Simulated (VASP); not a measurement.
# Results of a VASP single-point calculation on AlP (zincblende)

POSCAR

```
Al P
 1.0000000000000000
     0.0000000000000000    2.7392572088392972    2.7392572088392972
     2.7392572088392972    0.0000000000000000    2.7392572088392972
     2.7392572088392972    2.7392572088392972    0.0000000000000000
 Al  P
   1   1
Cartesian
  0.0000000000000000  0.0000000000000000  0.0000000000000000
  1.3696286044196486  1.3696286044196486  1.3696286044196486
```

```yaml
gap_between_bands_v_and_c: 1.60 eV
least_direct_gap: 3.22 eV
```

Band v is the last that the valence electrons fill when counted band by band, and c is the next. Levels in eV from the top of v:

```json
{"point": "Γ", "v−1": "0.00", "v": "0.00", "c": "3.22", "c+1": "4.55"}
{"point": "X", "v−1": "-2.08", "v": "-2.08", "c": "1.60", "c+1": "2.47"}
{"point": "W", "v−1": "-3.13", "v": "-2.78", "c": "4.32", "c+1": "5.89"}
{"point": "K", "v−1": "-3.38", "v": "-1.72", "c": "2.44", "c+1": "5.10"}
{"point": "L", "v−1": "-0.76", "v": "-0.76", "c": "2.78", "c+1": "4.82"}
```

Q: Which of these levels of theory gave these results?
A. HSE06
B. LDA
C. PBE0
D. PBE
E. PBEsol
F. PBE with spin–orbit coupling
G. r²SCAN

A: D.

The INCAR was:

```
LWAVE = .FALSE.
ISIF = 2
LCHARG = .TRUE.
NBANDS = 11
EDIFF = 1E-7
LASPH = .TRUE.
NELM = 120
ISMEAR = -1
SIGMA = 0.02
LELF = .TRUE.
IBRION = -1
GGA = PE
LREAL = .FALSE.
PREC = Accurate
ENCUT = 520
NSW = 0
```

Timing: the PBE single point behind this (2 atoms in its input) needed 13 s of wall time on one MPI rank of Intel Xeon Platinum 8488C. Launch command: `mpirun -np 1 vasp_std`. The host was shared with other jobs.
